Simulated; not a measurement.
Notes on Ca$_{3}$Ti$_{2}$O$_{7}$

```yaml
crystal:
  lattice:
    - [0.00000, 3.71693, 0.00000]
    - [3.71693, 0.00000, 0.00000]
    - [1.85846, 1.85846, -9.79961]
  atoms:
    - { symbol: O, position: [0.00000, 0.00000, 0.00000] }
    - { symbol: Ca, position: [0.31140, 0.31140, 0.37720] }
    - { symbol: Ca, position: [0.68860, 0.68860, 0.62280] }
    - { symbol: O, position: [0.58720, 0.08720, 0.82560] }
    - { symbol: O, position: [0.08720, 0.58720, 0.82560] }
    - { symbol: O, position: [0.41280, 0.91280, 0.17440] }
    - { symbol: O, position: [0.91280, 0.41280, 0.17440] }
    - { symbol: Ti, position: [0.09870, 0.09870, 0.80260] }
    - { symbol: Ti, position: [0.90130, 0.90130, 0.19740] }
    - { symbol: O, position: [0.19990, 0.19990, 0.60020] }
    - { symbol: O, position: [0.80010, 0.80010, 0.39980] }
    - { symbol: Ca, position: [0.50000, 0.50000, 0.00000] }
```

The numbers come from plane-wave PAW DFT: r2SCAN, no spin polarisation, 500 eV, 7×7×7 Γ-centred k points, fermi-dirac occupations (width 0.1 eV). Nothing was relaxed.

What is the formation energy?

-3.27 eV an atom against the elements' usual phases (free molecules for gases, crystals otherwise, with no correction for O₂ or N₂), so it is bound against them; other compounds may still compete. Relaxing would lower it.

Is there a gap, and of what kind?

The gap is 2.05 eV, indirect (the least direct gap found is 2.37 eV).

What do density and ELF say about some of the short contacts?

O–Ti at 1.87 Å: least valence density 0.86 e/Å³ and ELF 0.22 there. Ca–O at 2.19 Å: least valence density 0.40 e/Å³ and ELF 0.10 there. Both are smooth PAW fields, read partly inside the augmentation spheres.

Which element gives electrons and which takes them?

Bader charges in e: Ca +1.57 to +1.63, Ti +2.32, O -1.46 to -1.26. In the mean Ti gives up most and O takes most.

Which orbitals make up the band edges?

Within 0.7 eV of the edges, the states project mainly on O p (94 %) below the gap and on Ti d (86 %) above it.

Origin: a known structure type with other elements, at an estimated volume, so it need not be a known compound. Caveats: atoms or cell far from equilibrium.

Cost: the run behind this (12 atoms in its input) took 2.6 min (wall time) on one thread (processor not recorded). The program was a development build.
